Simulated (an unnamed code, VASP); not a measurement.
CsBr: VASP beside the unnamed code

Contents of POSCAR:

```
CsBr
1.0
    0.0000000000      3.6569616476      3.6569616476
    3.6569616476      0.0000000000      3.6569616476
    3.6569616476      3.6569616476      0.0000000000
Cs Br
1 1
Direct
    0.0000000000      0.0000000000      0.0000000000
    0.5000000000      0.5000000000      0.5000000000
```

The input INCAR.step1:

```
SYSTEM = CsBr
ALGO = Normal ; EDIFF = 1E-4
ENCUT = 520 ; GGA = PE
ISMEAR = 0 ; LASPH = .True.
LCHARG = .False. ; LREAL = .False.
LWAVE = .True. ; NBANDS = 15
NELM = 100 ; PREC = Accurate
SIGMA = 0.01
```

Contents of INCAR.step2:

```
SYSTEM = CsBr
ALGO = Normal ; EDIFF = 1E-6
ENCUT = 520 ; ISIF = 2
ISMEAR = 0 ; ISTART = 1
LASPH = .True. ; LCHARG = .False.
LMIXTAU = .True. ; LREAL = .False.
LWAVE = .False. ; METAGGA = R2SCAN
NBANDS = 15 ; NELM = 100
PREC = Accurate ; SIGMA = 0.01
```

File KPOINTS:

```
k-points
0
Gamma
  4 4 4
  0 0 0
```

Input for the unnamed code:

```yaml
crystal:
  lattice:
    - [0.0, 3.6569616476, 3.6569616476]
    - [3.6569616476, 0.0, 3.6569616476]
    - [3.6569616476, 3.6569616476, 0.0]
  atoms:
    - { symbol: Cs, position: [0.0, 0.0, 0.0] }
    - { symbol: Br, position: [0.5, 0.5, 0.5] }
kpoints:
  mp_grid: { grid: [4, 4, 4] }
hamiltonian:
  xc: r2scan
scf:
  occupations: { method: fixed }
  n_extra_bands: 4
output:
  forces: true
  stress: true
  eigenvalues: true
```

The cell was built by a generator and needn't be a form met in nature.

Alike in both runs: task single point; functional r2SCAN; k mesh 4 × 4 × 4; no spin polarisation.

|  | VASP | unnamed code |
| --- | --- | --- |
| version | VASP 6.6.1 | unnamed code |
| potentials or method | VASP PAW PBE potentials, release 64 (Cs_sv, Br) | plane waves, PAW |
| plane-wave cutoff (eV) | 520 | 500 |
| occupations | gaussian, width 0.01 eV | fixed |
| valence electrons in the cell | 16 | 16 |

```tsv
	VASP	unnamed code	unnamed code less VASP
gap on the k mesh at the Fermi level (eV)	4.89	4.91	+0.014
pressure (GPa)	0.0	0.0	-0.02
```

Caveats: the PAW data sets were made with another functional, which shifts forces and pressure a little (VASP); spin-orbit coupling is left out, which moves the levels of the heavy elements. r2SCAN opens gaps a little over a GGA but as a rule still falls short of measured ones.

Time and hardware:

- unnamed code: 1.4 s of wall time on 4 threads (processor not recorded), started by `dft run input.yaml --threads 4 --pin off --max-ram 3686MiB --backend cpu --events-out ev --progress --plain --runs-dir out`.

Each time is that of a single run on a host shared with other jobs, which can slow it. A run may also have computed things that aren't shown. The unnamed code was a development build.
